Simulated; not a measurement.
All cells: G0W0@PBE, full frequency by contour deformation, hard PAW set made for 700 eV, band sums completed; response cutoff 200 eV, empty bands to 110 eV before completion, primitive cells on a 4×4×4 mesh, no spin-orbit coupling. Band edges are those of the mesh. The build that completes the sums treats q → 0 its own way. The mesh is coarse, the sums aren't at the basis limit and many cells are compressed or hypothetical, so the values aren't those of the ambient crystals.

(1) Which cell has the G0W0 correction to the gap between the Kohn-Sham band edges equal to 0.91 eV?
A. KBr (Fm-3m), 2 atoms, 34.6 Å³ an atom
B. TlCl (Pm-3m), 2 atoms, 27.4 Å³ an atom
C. OsO$_{2}$ (Fm-3m), 3 atoms, 9.5 Å³ an atom
D. LiBr (Fm-3m), 2 atoms, 20.1 Å³ an atom
E. ZrO$_{2}$ (Fm-3m), 3 atoms, 10.1 Å³ an atom

## Answers

(1) C. The others: ZrO2 1.85 eV, TlCl 1.35 eV, LiBr 2.37 eV, KBr 2.76 eV.

This ran on a trial build of the method. Model cells at fixed atoms, which needn't be the relaxed known crystals. OsO2: open d or f shells are treated without spin polarisation, so the state needn't be the lowest.
